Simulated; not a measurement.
## A series in volume per atom on LaAs

Plane-wave density functional theory, PAW datasets, Gaussian smearing 0.05 eV: one cell with all forces under 0.002 eV/angstrom; stress (xx yy zz yz xz xy) and pressure positive in compression; spin moments; energy counted from the lowest of this functional's runs near zero pressure. The results are calculated, by an electronic-structure code.

Cell of the first row (space group Fm-3m, No. 225):
```
CELL_PARAMETERS angstrom
0.00000 3.00890 3.00890
3.00890 0.00000 3.00890
3.00890 3.00890 0.00000
ATOMIC_POSITIONS crystal
La 0.50000 0.50000 0.50000
As 0.00000 0.00000 0.00000
```

Settings of every row: functional revPBE; exact exchange fraction 0; fraction rule fixed; exchange screening 0 Å⁻¹; dispersion D3(BJ); spin treatment none; moment partition spheres; spin axis none; wave cutoff 420 eV; k mesh 6x6x6; SCF start atoms; lower state search light; symmetry use detected.

Atom first moment, atom hubbard u: 0 on all atoms.

Limits: no spin-orbit coupling, which matters for these elements.

| row | volume per atom (Å³) | dispersion energy (meV per atom) | pressure (GPa) | energy above zero pressure cell (meV per atom) |
| --- | --- | --- | --- | --- |
| 1 | 27.241 | -787.8 | 3.18 | 10.89 |
| 2 | 27.809 | -770.3 | 1.51 | 2.63 |
| 3 | 28.376 | ? | ? | ? |
| 4 | 28.56 | -748.3 | -0.46 | 0.26 |
| 5 | 28.723 | -743.6 | -0.85 | 0.93 |
| 6 | 28.944 | -737.5 | -1.36 | 2.46 |
| 7 | 29.511 | -722 | -2.59 | 9.51 |

Question: what dispersion energy should row 3 give?

Worked fit of dispersion energy. Take u = (V_r/V)^(2/3) − 1 with V_r = 28.642 Å³ an atom, which is twice the finite (Eulerian) strain; such expansions in the strain, on which the Birch-Murnaghan equation of state is built, carry the rest volume and the bulk modulus. The shown rows have u = 0.034, 0.01987, 0.00191, -0.00188, -0.00697, -0.01973. Least squares give dispersion energy = −745.94 − 1219.7 × u − 331 × u² meV per atom; a straight line predicts inner rows, each left out in turn, worse (root mean square 0.1 against 0.05 meV per atom). All shown rows lie on it to the printed digit. The withheld row has u = 0.00624, so the fit gives −745.94 − 1219.7 × (0.00624) − 331 × (0.00624)² = -753.6 meV per atom.

The calculation gave -753.6 meV per atom. The fit meets it to the printed digit.

The other values of row 3: pressure 0 GPa; energy above zero pressure cell 0 meV per atom.

Run times: 7 timed runs behind this (inputs of 2 atoms) needed 0.42 to 1.5 s of wall time each (median 0.44 s), on 4 threads of Intel Xeon Platinum 8488C (Sapphire Rapids). Launch command: `dft run input.yaml --threads 4 --pin off --max-ram 6144MiB --backend cpu --events-out ev --progress --plain --runs-dir out`. The hosts were shared with other jobs. The program was a development build.
